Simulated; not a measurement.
Method: DFT PBE, scalar-relativistic, plane waves, PAW. All cells share a 420 eV cutoff and Γ-centred k meshes spaced at most about 0.3 Å⁻¹ (about 0.25 or finer for metals, 2π included). No spin polarisation.

All energies are static (0 K, no zero-point motion).

Compare these two cells of Zr₃SiW, each relaxed at this level.

A.

Space group R-3m:H (No. 166). a = 6.271 Å, b = 6.271 Å, c = 11.175 Å, α = 90.00°, β = 90.00°, γ = 120.00°
```
atom  site  symmetry       x       y       z
  Zr    9e      .2/m  0.0000  0.5000  0.0000
  Si    3a       -3m  0.0000  0.0000  0.0000
   W    3b       -3m  0.3333  0.6667  0.1667
```

B.

Space group Pm-3m (No. 221). a = 4.858 Å, b = 4.858 Å, c = 4.858 Å, α = 90.00°, β = 90.00°, γ = 90.00°
```
atom  site  symmetry       x       y       z
  Zr    3c    4/mm.m  0.0000  0.5000  0.5000
  Si    1b      m-3m  0.5000  0.5000  0.5000
   W    1a      m-3m  0.0000  0.0000  0.0000
```

Question: Which form is favoured at zero pressure, and by what margin per atom?

Answer: B is lower, by 236 meV/atom. A has space group R-3m (No. 166), 25.4 Å³/atom and no gap on its mesh; B has the antiperovskite type, space group Pm-3m (No. 221), 22.9 Å³/atom and no gap. The denser one is the lower, and pressure would at first widen the difference. Even the lower one lies +0.69 eV/atom against the reference forms of the elements (uncorrected), so neither is stable at this level. In A, around Zr lie 2 W at 2.60 Å, 4 Zr at 3.14 Å and 2 Si at 3.14 Å; Si has 6 Zr at 3.14 Å; W has 6 Zr at 2.60 Å. In B, Zr is surrounded by 2 Si at 2.43 Å, 4 W at 3.44 Å and 8 Zr at 3.44 Å; Si is surrounded by 6 Zr at 2.43 Å; W has 12 Zr at 3.44 Å. Both come from invented guesses. The lowest form computed isn't among them: it has space group I4mm (No. 107), 19.1 Å³/atom and lies 0.91 eV/atom below the best shown.

Spin–orbit coupling, which can matter for W, is left out. Cells relaxed within their symmetry can be saddle points. Some structure types and database cells were kept out of the candidates from the start, so a known form may be missing.
